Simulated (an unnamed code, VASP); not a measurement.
H4NF: VASP beside the unnamed code

The input INCAR:

```
SYSTEM = H4NF
ALGO = Fast ; EDIFF = 1E-8
ENCUT = 520 ; GGA = PE
ISIF = 2 ; ISMEAR = 0
LASPH = .True. ; LCHARG = .False.
LEFG = .True. ; LREAL = Auto
LWAVE = .False. ; NBANDS = 72
NELM = 100 ; PREC = Accurate
SIGMA = 0.01
```

The input KPOINTS:

```
k-points
0
Gamma
  3 3 3
  0 0 0
```

POSCAR

```
H4NF
1.0
    6.6540000000      3.8416886912      0.0000000000
   -6.6540000000      3.8416886912      0.0000000000
    0.0000000000      0.0000000000      7.1580000000
H N F
24 6 6
Direct
    0.3333333333      0.3333333333      0.2273010876
    0.6666666667      0.0000000000      0.2273010876
    0.0000000000      0.6666666667      0.2273010876
    0.3333333333      0.0000000000      0.7273010876
    0.6666666667      0.6666666667      0.7273010876
    0.0000000000      0.3333333333      0.7273010876
    0.3333333333      0.2043588736      0.4230887837
    0.6666666667      0.8710255403      0.4230887837
    0.0000000000      0.5376922070      0.4230887837
    0.4623077930      0.0000000000      0.9230887837
    0.7956411264      0.6666666667      0.9230887837
    0.1289744597      0.3333333333      0.9230887837
    0.4623077930      0.4623077930      0.4230887837
    0.7956411264      0.1289744597      0.4230887837
    0.1289744597      0.7956411264      0.4230887837
    0.3333333333      0.1289744597      0.9230887837
    0.6666666667      0.7956411264      0.9230887837
    0.0000000000      0.4623077930      0.9230887837
    0.2043588736      0.3333333333      0.4230887837
    0.5376922070      0.0000000000      0.4230887837
    0.8710255403      0.6666666667      0.4230887837
    0.2043588736      0.8710255403      0.9230887837
    0.5376922070      0.5376922070      0.9230887837
    0.8710255403      0.2043588736      0.9230887837
    0.3333333333      0.3333333333      0.3743216251
    0.6666666667      0.0000000000      0.3743216251
    0.0000000000      0.6666666667      0.3743216251
    0.3333333333      0.0000000000      0.8743216251
    0.6666666667      0.6666666667      0.8743216251
    0.0000000000      0.3333333333      0.8743216251
    0.3333333333      0.3333333333      0.9976109362
    0.6666666667      0.0000000000      0.9976109362
    0.0000000000      0.6666666667      0.9976109362
    0.3333333333      0.0000000000      0.4976109362
    0.6666666667      0.6666666667      0.4976109362
    0.0000000000      0.3333333333      0.4976109362
```

Input for the unnamed code:

```yaml
crystal:
  lattice:
    - [6.654, 3.8416886912, 0.0]
    - [-6.654, 3.8416886912, 0.0]
    - [0.0, 0.0, 7.158]
  atoms:
    - { symbol: H, position: [0.3333333333, 0.3333333333, 0.2273010876] }
    - { symbol: H, position: [0.6666666667, 0.0, 0.2273010876] }
    - { symbol: H, position: [0.0, 0.6666666667, 0.2273010876] }
    - { symbol: H, position: [0.3333333333, 0.0, 0.7273010876] }
    - { symbol: H, position: [0.6666666667, 0.6666666667, 0.7273010876] }
    - { symbol: H, position: [0.0, 0.3333333333, 0.7273010876] }
    - { symbol: H, position: [0.3333333333, 0.2043588736, 0.4230887837] }
    - { symbol: H, position: [0.6666666667, 0.8710255403, 0.4230887837] }
    - { symbol: H, position: [0.0, 0.537692207, 0.4230887837] }
    - { symbol: H, position: [0.462307793, 0.0, 0.9230887837] }
    - { symbol: H, position: [0.7956411264, 0.6666666667, 0.9230887837] }
    - { symbol: H, position: [0.1289744597, 0.3333333333, 0.9230887837] }
    - { symbol: H, position: [0.462307793, 0.462307793, 0.4230887837] }
    - { symbol: H, position: [0.7956411264, 0.1289744597, 0.4230887837] }
    - { symbol: H, position: [0.1289744597, 0.7956411264, 0.4230887837] }
    - { symbol: H, position: [0.3333333333, 0.1289744597, 0.9230887837] }
    - { symbol: H, position: [0.6666666667, 0.7956411264, 0.9230887837] }
    - { symbol: H, position: [0.0, 0.462307793, 0.9230887837] }
    - { symbol: H, position: [0.2043588736, 0.3333333333, 0.4230887837] }
    - { symbol: H, position: [0.537692207, 0.0, 0.4230887837] }
    - { symbol: H, position: [0.8710255403, 0.6666666667, 0.4230887837] }
    - { symbol: H, position: [0.2043588736, 0.8710255403, 0.9230887837] }
    - { symbol: H, position: [0.537692207, 0.537692207, 0.9230887837] }
    - { symbol: H, position: [0.8710255403, 0.2043588736, 0.9230887837] }
    - { symbol: "N", position: [0.3333333333, 0.3333333333, 0.3743216251] }
    - { symbol: "N", position: [0.6666666667, 0.0, 0.3743216251] }
    - { symbol: "N", position: [0.0, 0.6666666667, 0.3743216251] }
    - { symbol: "N", position: [0.3333333333, 0.0, 0.8743216251] }
    - { symbol: "N", position: [0.6666666667, 0.6666666667, 0.8743216251] }
    - { symbol: "N", position: [0.0, 0.3333333333, 0.8743216251] }
    - { symbol: F, position: [0.3333333333, 0.3333333333, 0.9976109362] }
    - { symbol: F, position: [0.6666666667, 0.0, 0.9976109362] }
    - { symbol: F, position: [0.0, 0.6666666667, 0.9976109362] }
    - { symbol: F, position: [0.3333333333, 0.0, 0.4976109362] }
    - { symbol: F, position: [0.6666666667, 0.6666666667, 0.4976109362] }
    - { symbol: F, position: [0.0, 0.3333333333, 0.4976109362] }
kpoints:
  mp_grid: { grid: [3, 3, 3] }
scf:
  occupations: { method: fixed }
hamiltonian:
  xc: pbe
  pseudopotentials: { kind: paw }
output:
  forces: true
  efg:
    quadrupole_moments_barn: { H: 0.00285783, "N": 0.02044 }
    contact_densities: true
  core_levels:
    shells: { "N": "1s", F: "1s" }
    counted_from: valence_top
    eps_inf: [1.787, 1.787, 1.792]
```

Alike in both runs: task electric field gradients; functional PBE; k mesh 3 × 3 × 3; no spin polarisation.

|  | VASP | unnamed code |
| --- | --- | --- |
| version | VASP 6.6.1 | unnamed code |
| potentials or method | VASP PAW PBE potentials, release 64 (H, N, F) | plane-wave PAW, scalar-relativistic |
| plane-wave cutoff (eV) | 520 | 420 |
| occupations | gaussian, width 0.01 eV | fixed |
| valence electrons in the cell | 96 | 96 |

|  | VASP | unnamed code | unnamed code less VASP |
| --- | --- | --- | --- |
| gap on the k mesh at the Fermi level (eV) | 6.00 | 6.00 | +0.003 |
| rms of the force components (eV/Å) | 0.006 | 0.006 | -0.0007 |
| Vzz of the field gradient on the site that differs most (V/Å²) | -0.6 | -0.6 | -0.05 |

Atom by atom the forces differ by 0.003 eV/Å (rms over components).

Caveats: an odd mesh through Γ misses points on the zone boundary, where band edges often lie.

Time and hardware:

|  | VASP | unnamed code |
| --- | --- | --- |
| wall time | not given | 102 s |
| run on | 1 core | 1 thread |
| processor | Intel Xeon Platinum 8259CL (Skylake/Cascade Lake) | Intel Xeon Platinum 8488C (Sapphire Rapids) |
| launch command | `mpirun -np 1 vasp_std > vasp.out` | `dft run input.yaml --threads 1 --pin off --max-ram 2560MiB --backend cpu --events-out ev --progress --plain --runs-dir out` |

Each run was timed once on a shared host, so it is rough. A run may also have computed things that aren't shown. The unnamed code was a development build.
